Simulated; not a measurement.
**F started in the widest void in wurtzite AlN, 97 atoms, charge −1**

All numbers come from an electronic-structure code (PAW, plane waves, no spin–orbit coupling) at the single k point (¼, ¼, ¼) without its symmetry partners. The atoms were relaxed with PBEsol in a fixed cell; other functionals are single points on those atoms unless said otherwise. The valence top and gap of the host come from its small cell on a dense mesh, with the band extrema sought between the mesh points, lined up by the mean potential, PBEsol gap 4.09 eV, HSE06 gap 5.54 eV. The charge correction uses an assumed dielectric constant of 8.5.

Relaxed structure:

```yaml
crystal:
  lattice:
    - [9.34145, 0.00000, 0.00000]
    - [0.00000, 10.78657, 0.00000]
    - [0.00000, 0.00000, 9.96706]
  atoms:
    - { symbol: Al, position: [0.16649, 0.08355, 0.24987] }
    - { symbol: Al, position: [0.16648, 0.08172, 0.74924] }
    - { symbol: Al, position: [0.99874, 0.33381, 0.24993] }
    - { symbol: Al, position: [0.00327, 0.33109, 0.75167] }
    - { symbol: Al, position: [0.50005, 0.08255, 0.24946] }
    - { symbol: Al, position: [0.49909, 0.08389, 0.74840] }
    - { symbol: Al, position: [0.33425, 0.33381, 0.24995] }
    - { symbol: Al, position: [0.32973, 0.33109, 0.75165] }
    - { symbol: Al, position: [0.16648, 0.58381, 0.24878] }
    - { symbol: Al, position: [0.16648, 0.58230, 0.74728] }
    - { symbol: Al, position: [0.00036, 0.83294, 0.24874] }
    - { symbol: Al, position: [0.99941, 0.83293, 0.74806] }
    - { symbol: Al, position: [0.83292, 0.08253, 0.24945] }
    - { symbol: Al, position: [0.83390, 0.08387, 0.74841] }
    - { symbol: Al, position: [0.66649, 0.33100, 0.24515] }
    - { symbol: Al, position: [0.66652, 0.33333, 0.74948] }
    - { symbol: Al, position: [0.49804, 0.58407, 0.24476] }
    - { symbol: Al, position: [0.50021, 0.58289, 0.74919] }
    - { symbol: Al, position: [0.33262, 0.83295, 0.24872] }
    - { symbol: Al, position: [0.33359, 0.83294, 0.74806] }
    - { symbol: Al, position: [0.83494, 0.58409, 0.24477] }
    - { symbol: Al, position: [0.83280, 0.58290, 0.74917] }
    - { symbol: Al, position: [0.66650, 0.83183, 0.24915] }
    - { symbol: Al, position: [0.66649, 0.83737, 0.75127] }
    - { symbol: Al, position: [0.99911, 0.16745, 0.49900] }
    - { symbol: Al, position: [0.00026, 0.16602, 0.00038] }
    - { symbol: Al, position: [0.33392, 0.16743, 0.49901] }
    - { symbol: Al, position: [0.33277, 0.16600, 0.00035] }
    - { symbol: Al, position: [0.16649, 0.41649, 0.49856] }
    - { symbol: Al, position: [0.16653, 0.41650, 0.00097] }
    - { symbol: Al, position: [0.00147, 0.66756, 0.49716] }
    - { symbol: Al, position: [0.00072, 0.66671, 0.99702] }
    - { symbol: Al, position: [0.66651, 0.16372, 0.49752] }
    - { symbol: Al, position: [0.66652, 0.16540, 0.99764] }
    - { symbol: Al, position: [0.50452, 0.41877, 0.49935] }
    - { symbol: Al, position: [0.49916, 0.41595, 0.99701] }
    - { symbol: Al, position: [0.33155, 0.66756, 0.49715] }
    - { symbol: Al, position: [0.33231, 0.66668, 0.99699] }
    - { symbol: Al, position: [0.16651, 0.91811, 0.49892] }
    - { symbol: Al, position: [0.16651, 0.91616, 0.99885] }
    - { symbol: Al, position: [0.82848, 0.41879, 0.49932] }
    - { symbol: Al, position: [0.83389, 0.41599, 0.99701] }
    - { symbol: Al, position: [0.66647, 0.66154, 0.49916] }
    - { symbol: Al, position: [0.66653, 0.66745, 0.99663] }
    - { symbol: Al, position: [0.49999, 0.91479, 0.49876] }
    - { symbol: Al, position: [0.49933, 0.91693, 0.99972] }
    - { symbol: Al, position: [0.83301, 0.91479, 0.49874] }
    - { symbol: Al, position: [0.83371, 0.91693, 0.99972] }
    - { symbol: N, position: [0.99962, 0.16631, 0.19095] }
    - { symbol: N, position: [0.00122, 0.16533, 0.69018] }
    - { symbol: N, position: [0.33336, 0.16632, 0.19093] }
    - { symbol: N, position: [0.33177, 0.16531, 0.69018] }
    - { symbol: N, position: [0.16650, 0.41680, 0.19137] }
    - { symbol: N, position: [0.16650, 0.41573, 0.68978] }
    - { symbol: N, position: [0.00200, 0.66775, 0.18619] }
    - { symbol: N, position: [0.99992, 0.66659, 0.68909] }
    - { symbol: N, position: [0.66650, 0.16356, 0.18688] }
    - { symbol: N, position: [0.66651, 0.16606, 0.68958] }
    - { symbol: N, position: [0.49972, 0.41625, 0.18732] }
    - { symbol: N, position: [0.49245, 0.41237, 0.69732] }
    - { symbol: N, position: [0.33100, 0.66775, 0.18618] }
    - { symbol: N, position: [0.33309, 0.66657, 0.68909] }
    - { symbol: N, position: [0.16648, 0.91726, 0.18956] }
    - { symbol: N, position: [0.16650, 0.91583, 0.68983] }
    - { symbol: N, position: [0.83329, 0.41625, 0.18733] }
    - { symbol: N, position: [0.84059, 0.41241, 0.69737] }
    - { symbol: N, position: [0.66649, 0.66661, 0.18683] }
    - { symbol: N, position: [0.66649, 0.67441, 0.69712] }
    - { symbol: N, position: [0.49938, 0.91601, 0.19026] }
    - { symbol: N, position: [0.49913, 0.91780, 0.68985] }
    - { symbol: N, position: [0.83362, 0.91600, 0.19025] }
    - { symbol: N, position: [0.83387, 0.91779, 0.68984] }
    - { symbol: N, position: [0.16649, 0.08451, 0.44031] }
    - { symbol: N, position: [0.16650, 0.08255, 0.94043] }
    - { symbol: N, position: [0.99850, 0.33382, 0.44046] }
    - { symbol: N, position: [0.00192, 0.33180, 0.94240] }
    - { symbol: N, position: [0.49892, 0.08102, 0.44009] }
    - { symbol: N, position: [0.49889, 0.08314, 0.93941] }
    - { symbol: N, position: [0.33445, 0.33378, 0.44046] }
    - { symbol: N, position: [0.33108, 0.33177, 0.94239] }
    - { symbol: N, position: [0.16650, 0.58338, 0.43952] }
    - { symbol: N, position: [0.16649, 0.58229, 0.93811] }
    - { symbol: N, position: [0.00138, 0.83459, 0.43955] }
    - { symbol: N, position: [0.99988, 0.83359, 0.93893] }
    - { symbol: N, position: [0.83408, 0.08102, 0.44007] }
    - { symbol: N, position: [0.83412, 0.08316, 0.93942] }
    - { symbol: N, position: [0.66648, 0.32295, 0.43123] }
    - { symbol: N, position: [0.66653, 0.33220, 0.94049] }
    - { symbol: N, position: [0.49052, 0.58805, 0.43077] }
    - { symbol: N, position: [0.49928, 0.58338, 0.94016] }
    - { symbol: N, position: [0.33161, 0.83457, 0.43956] }
    - { symbol: N, position: [0.33315, 0.83357, 0.93892] }
    - { symbol: N, position: [0.84246, 0.58811, 0.43077] }
    - { symbol: N, position: [0.83374, 0.58341, 0.94015] }
    - { symbol: N, position: [0.66648, 0.83149, 0.44002] }
    - { symbol: N, position: [0.66650, 0.83583, 0.94187] }
    - { symbol: F, position: [0.66652, 0.49970, 0.56348] }
```

Chemical potentials μ are those of reference phases of the elements at zero temperature by the same functional (the usual solids, diamond for C, grey Sn, and the molecules H2, N2, O2, F2, Cl2, Br2 and S8).

| functional | E(defect) − E(host) − Σ nμ + q·E_VBM (eV) | monopole (eV) | alignment (eV) | formation energy at E_F = VBM (eV) | moment (μB) | wall time, shared host |
| --- | --- | --- | --- | --- | --- | --- |
| PBEsol | 1.33 | 0.24 | -0.08 | 1.49 | 0 (no spin) | 12 s on NVIDIA H100 (relaxation) |

Estimate the formation energy and moment that HSE06 gives on these atoms.

2.40 eV at E_F = VBM (2.24 eV before the monopole term 0.24 eV and the alignment -0.08 eV), moment 0 (no spin).

HSE06 one-electron levels near the gap (the ten most localised at most), from the host's valence top, not corrected for the charge's images:

```csv
level (eV),spin,filling,atoms sharing it,element of the atom with most weight
-0.27,both,2.00,30.1,spread
-0.20,both,2.00,29.5,spread
-0.09,both,2.00,29.2,spread
```

All elements are taken at their own reference at once; growth conditions shift these energies, within the limits that competing phases set.

One k point and a cell of this size can leave errors of several tenths of an eV in such numbers.
